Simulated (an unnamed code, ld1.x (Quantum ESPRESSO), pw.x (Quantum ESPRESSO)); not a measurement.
**Equation-of-state test of one PAW potential (Ru)**

Ru (Z = 44), PAW, made with ld1.x (Quantum ESPRESSO) 7.5 (PBE, scalar-relativistic). Core [Kr], reference 4d7 5s1 5p0. Waves: 5s (bound): rcut 1.90, rcutus 2.60 bohr; 5s channel at 4.8 Ry: rcut 1.90, rcutus 2.60 bohr; 5p (bound, empty): rcut 3.60, rcutus 4.50 bohr; 5p channel at 1.15 Ry: rcut 3.60, rcutus 4.50 bohr; 4d (bound): rcut 1.90, rcutus 2.40 bohr; 4d channel at 0.3 Ry: rcut 1.90, rcutus 2.40 bohr. Local part: all-electron potential smoothed inside 3.30 bohr (lloc = -1). Core correction: none. Augmentation charge: BG, radius 1.55 bohr.

Atomic tests: cutoffs needed: 18 Ry and 30 Ry (the cutoffs (Ry, on a coarse ladder) from which the occupation-weighted sum of valence levels, in a spherical-Bessel basis at the reference potential, stays within 10 and 1 mRy of its value at 400 Ry); ghost test: no extra level below or beside the all-electron valence levels (s, p, d, f tested) (spherical-Bessel basis up to 400 Ry, 20 bohr box); configuration tests: 2 of 7 tests not solved or not reliable.

Crystal test: fcc Ru in pw.x 7.5, no spin, 15³ k-points, Fermi–Dirac smearing 0.01 Ry, cutoffs 40/320 Ry. The lattice is a test structure that the element need not adopt, and mesh and smearing are coarse.

pw.x input:

```
&control
  calculation='scf', prefix='x', pseudo_dir='./', outdir='./tmp', tstress=.true., disk_io='low'
/
&system
  ibrav=0, nat=1, ntyp=1, ecutwfc=40, ecutrho=320, nbnd=11,
  occupations='smearing', smearing='fd', degauss=0.01
/
&electrons
  conv_thr=1e-09, mixing_beta=0.4, electron_maxstep=70
/
ATOMIC_SPECIES
Ru 1.0 Ru.UPF
CELL_PARAMETERS angstrom
  0.00000000 1.90442183 1.90442183
  1.90442183 0.00000000 1.90442183
  1.90442183 1.90442183 0.00000000
ATOMIC_POSITIONS crystal
Ru 0.0000 0.0000 0.0000
K_POINTS automatic
15 15 15 0 0 0
```

```bash
pw.x < Ru.scf.in > Ru.scf.out
```

How does the run end?

Failed (c_bands: too many bands are not converged). The largest radius (4.50 bohr) exceeds half the bond length (2.54 bohr), so the spheres overlap, which is one possible source of error among others. Atomic configuration tests: 2 of 7 tests not solved or not reliable. The log shows:

```
Message from routine setup:
     using ibrav=0 with symmetry is DISCOURAGED, use correct ibrav instead
     lattice parameter (alat)  =       5.0895  a.u.
     unit-cell volume          =      93.2215 (a.u.)^3
     number of electrons       =         8.00
     number of Kohn-Sham states=           11
     kinetic-energy cutoff     =      40.0000  Ry
     charge density cutoff     =     320.0000  Ry
     scf convergence threshold =      1.0E-09
     Exchange-correlation= SLA  PW   PBX  PBC
     number of k points=   120  Fermi-Dirac smearing, width (Ry)=  0.0100
     iteration #  1     ecut=    40.00 Ry     beta= 0.40
     c_bands:  2 eigenvalues not converged
     c_bands:  1 eigenvalues not converged
     c_bands:  1 eigenvalues not converged
     c_bands:  2 eigenvalues not converged
     [... 11 repeated lines left out ...]
     negative rho (up, down):  1.020E+02 0.000E+00
     total energy              =   -1415.12720579 Ry
     estimated scf accuracy    <     939.60383317 Ry
     iteration #  2     ecut=    40.00 Ry     beta= 0.40
     negative rho (up, down):  1.934E+02 0.000E+00
     total energy              =   -2459.43314374 Ry
     estimated scf accuracy    <     395.91263111 Ry
     iteration #  3     ecut=    40.00 Ry     beta= 0.40
     negative rho (up, down):  2.175E+02 0.000E+00
     total energy              =   -2289.29578827 Ry
     estimated scf accuracy    <       7.07578841 Ry
     iteration #  4     ecut=    40.00 Ry     beta= 0.40
     negative rho (up, down):  2.394E+02 0.000E+00
     total energy              =   -2201.47657967 Ry
     estimated scf accuracy    <       0.00343047 Ry
     iteration #  5     ecut=    40.00 Ry     beta= 0.40
     [... 50 repeated lines left out ...]
     Error in routine c_bands (1):
     too many bands are not converged
```
